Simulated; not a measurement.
# Where the states of TiTe lie

```yaml
crystal:
  lattice:
    - [3.63259, 0.00000, 0.00000]
    - [-1.81629, 3.14591, 0.00000]
    - [0.00000, 0.00000, 8.93637]
  atoms:
    - { symbol: Ti, position: [0.33333, 0.66667, 0.03535] }
    - { symbol: Ti, position: [0.66667, 0.33333, 0.53535] }
    - { symbol: Te, position: [0.33333, 0.66667, 0.34065] }
    - { symbol: Te, position: [0.66667, 0.33333, 0.84065] }
```

The cell was built from the wurtzite type and relaxed in the same program, and has space group P6_3mc; it needn't be a known or the stable phase.

Spin–orbit coupling is left out, though it moves levels of the heavy atoms by tenths of an eV or more.

All numbers below come from DFT, PBE, all-electron LAPW, scalar-relativistic.

Numerical set-up: a Γ-centred 8×8×5 k mesh, Fermi–Dirac smearing of 0.05 eV, basis error target 1 meV/atom, no spin polarisation.

(1) Which of the resolved shells contributes most within 0.3 eV of the Fermi level?

(2) Where is the centre of the filled Ti 3d states between -14 eV and the top of the filled states?

(3) Tabulate the density of states.

## Answers

(1) Ti 3d, with 83 % of all states there; Ti 4s follows with 5 %.

(2) -1.68 eV from the Fermi level.

(3) States per eV and cell, averaged over 0.6 eV, from -5.8 to 1.2 eV, with energies (bin centres) from the Fermi level; empty bins are left out. The partial columns, the largest 3 alone, are projections on Löwdin-orthogonalised atomic shells (those that the program's projection atoms carry: the occupied ones and, for some elements, an empty d or f shell; other empty shells have no column), summed over atoms of an element. Weights on diffuse s and p shells depend on that basis and aren't pure angular character.
```json
{"E (eV)": "-5.6", "total": "0.14", "Ti 3d": "0.00", "Te 5p": "0.09", "Ti 4s": "0.04"}
{"E (eV)": "-5.0", "total": "2.52", "Ti 3d": "0.23", "Te 5p": "1.93", "Ti 4s": "0.29"}
{"E (eV)": "-4.4", "total": "3.32", "Ti 3d": "0.43", "Te 5p": "2.43", "Ti 4s": "0.34"}
{"E (eV)": "-3.8", "total": "3.09", "Ti 3d": "0.53", "Te 5p": "2.30", "Ti 4s": "0.18"}
{"E (eV)": "-3.2", "total": "3.28", "Ti 3d": "0.62", "Te 5p": "2.48", "Ti 4s": "0.07"}
{"E (eV)": "-2.6", "total": "1.90", "Ti 3d": "0.41", "Te 5p": "1.39", "Ti 4s": "0.03"}
{"E (eV)": "-2.0", "total": "2.65", "Ti 3d": "0.81", "Te 5p": "1.74", "Ti 4s": "0.02"}
{"E (eV)": "-1.4", "total": "2.40", "Ti 3d": "0.94", "Te 5p": "1.41", "Ti 4s": "0.01"}
{"E (eV)": "-0.8", "total": "1.71", "Ti 3d": "1.18", "Te 5p": "0.36", "Ti 4s": "0.07"}
{"E (eV)": "-0.2", "total": "5.71", "Ti 3d": "4.48", "Te 5p": "0.30", "Ti 4s": "0.47"}
{"E (eV)": "0.4", "total": "6.85", "Ti 3d": "5.91", "Te 5p": "0.28", "Ti 4s": "0.17"}
{"E (eV)": "1.0", "total": "4.72", "Ti 3d": "4.37", "Te 5p": "0.21", "Ti 4s": "0.02"}
```

Cost: the run behind this (4 atoms in its input) took 2 min of wall time on one thread (processor not recorded). Launch command: `dft run input.yaml --threads 1 --pin off --max-ram 3072MiB --backend cpu --events-out ev --progress --plain --runs-dir out`. The program was a development build.
